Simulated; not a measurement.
SnGe₃O₈ on the sites of the rutile structure (relaxed group Cmmm): a single-point calculation (r2SCAN). The geometry is the r2SCAN minimum.

input.yaml:
```yaml
crystal:
  lattice:
    - [3.2036564914, -3.1564939086, 0.0]
    - [3.2036564914, 3.1564939086, 0.0]
    - [0.0, 0.0, 5.9199021286]
  atoms:
    - { symbol: Ge, position: [0.5, 0.5, 0.0] }
    - { symbol: Ge, position: [0.0, 0.0, 0.7568604777] }
    - { symbol: O, position: [0.1947034501, 0.1947034501, 0.0] }
    - { symbol: O, position: [0.8052965499, 0.8052965499, 0.0] }
    - { symbol: O, position: [0.7002608374, 0.2997391626, 0.7663546454] }
    - { symbol: O, position: [0.2997391626, 0.7002608374, 0.7663546454] }
    - { symbol: Sn, position: [0.5, 0.5, 0.5] }
    - { symbol: Ge, position: [0.0, 0.0, 0.2431395223] }
    - { symbol: O, position: [0.1817435596, 0.1817435596, 0.5] }
    - { symbol: O, position: [0.8182564404, 0.8182564404, 0.5] }
    - { symbol: O, position: [0.7002608374, 0.2997391626, 0.2336453546] }
    - { symbol: O, position: [0.2997391626, 0.7002608374, 0.2336453546] }
kpoints:
  mp_grid: { grid: [6, 6, 4] }
  band_path:
    path:
      - [0.0, 0.0, 0.0]
      - [0.5, 0.5, 0.0]
      - [0.5073065623, 0.4926934377, 0.0]
      - [0.4926934377, -0.4926934377, 0.0]
      - [0.0, 0.0, 0.5]
      - [0.4926934377, -0.4926934377, 0.5]
      - [0.5073065623, 0.4926934377, 0.5]
      - [0.5, 0.5, 0.5]
      - [0.5, 0.0, 0.0]
    npoints: 1
hamiltonian:
  xc: r2scan
scf:
  occupations: { method: fixed }
  n_extra_bands: 7
output:
  forces: true
  stress: true
  eigenvalues: true
```

It took 8.1 s on 1 × NVIDIA H100 80GB HBM3 with 2 threads of AMD EPYC 7R13 Processor (Zen 3), with other jobs on the host; peak host memory 1.3 GiB.

Question: Predict the output.

Answer: The output, standing remarks left out:
```
Functional definition: r2SCAN
Crystal: 12 atoms, lattice volume = 119.728 Å³
Basis set: ecut = 500 eV, 3065 PW (Γ)
Bands: 59, of which v1, the nominal top of the filled ones, is band 52 counted from 1 (51 counted from 0)
Symmetry: 8 space group operations
Space group: Cmmm (ITA 65)
k-points: 39 of 144
SCF iter   1: HF=-23496.482233 eV  Δρ=1.14e-2  dr2=9.34e-2
preconditioner: auto → Resta (q_TF=auto, 2.665 Å⁻¹)  ε∞=3.7  [insulator: Δε(μ)=2.103 eV  ℏωp=34.6 eV]
SCF iter   2: HF=-23496.738848 eV  Δρ=6.72e-3  dr2=3.18e-2
SCF iter   3: HF=-23496.739324 eV  Δρ=1.81e-3  dr2=1.64e-3
SCF iter   4: HF=-23496.738483 eV  Δρ=3.70e-4  dr2=1.63e-4
SCF iter   5: HF=-23496.738190 eV  Δρ=1.33e-4  dr2=1.95e-5
SCF iter   6: HF=-23496.738548 eV  Δρ=5.98e-5  dr2=3.37e-6
SCF iter   7: HF=-23496.738548 eV  Δρ=1.31e-5  dr2=1.48e-7
SCF iter   8: HF=-23496.738548 eV  Δρ=3.03e-6  dr2=8.60e-9
SCF 1 converged in 8 iterations: F = -23496.738548 eV  dr2 = 8.60e-9
SCF converged after 8 iterations
Free energy (F): -23496.738548 eV
Fermi energy:    9.710761 eV
--- Stress (GPa, compression-positive) ---
        0.019101       0.000000       0.000000
        0.000000       0.017619       0.000000
        0.000000       0.000000       0.029386
  P = ⅓ Tr σ = 0.0220 GPa (0.220 kbar)
```
Iteration counts and the last digits belong to this one run.

bands.tsv, columns around the gap (it counts bands from 0):
```tsv
# k_distance	band_47	band_48	band_49	band_50	band_51	band_52	band_53	band_54	band_55
# fermi_ev = 9.710761
# [0, 0, 0] at k_distance = 0.000000
# [0.5, 0.5, 0] at k_distance = 0.980627
# [0.5073065623, 0.4926934377, 0] at k_distance = 0.995171
# [0.4926934377, -0.4926934377, 0] at k_distance = 2.371817
# [0, 0, 0.5] at k_distance = 3.486925
# [0.4926934377, -0.4926934377, 0.5] at k_distance = 4.467660
# [0.5073065623, 0.4926934377, 0.5] at k_distance = 5.844307
# [0.5, 0.5, 0.5] at k_distance = 5.858851
# [0.5, 0, 0] at k_distance = 6.736163
# levels_relative_to = fermi_ev
0.000	-1.743	-1.668	-0.850	-0.728	0.000	2.086	6.400	6.745	7.129
0.981	-1.327	-1.254	-1.204	-1.135	-0.963	4.940	5.174	5.701	5.846
0.995	-1.328	-1.254	-1.203	-1.136	-0.963	4.941	5.175	5.701	5.846
2.372	-1.328	-1.254	-1.203	-1.136	-0.963	4.941	5.175	5.701	5.846
3.487	-1.247	-1.004	-0.879	-0.711	-0.419	4.462	4.872	7.533	8.191
4.468	-1.330	-1.143	-1.091	-1.025	-0.845	5.519	5.675	6.037	6.182
5.844	-1.330	-1.143	-1.091	-1.025	-0.845	5.519	5.675	6.037	6.182
5.859	-1.327	-1.135	-1.098	-1.028	-0.845	5.517	5.674	6.038	6.182
6.736	-1.360	-1.175	-1.174	-0.738	-0.631	5.131	5.492	7.052	7.065
```
In order the rows are Γ, Y, C₀, Σ₀, Z, A₀, E₀, T, S.

The r2SCAN gap is direct at Γ: 2.09 eV. The gap is the least over the mesh and the extra points. The mean stress is close to zero (0.02 GPa).

Spin-unpolarised throughout. Whether this structure exists isn't addressed.

Spin-orbit coupling is left out, which matters wherever the heavy atoms make up the band edges.
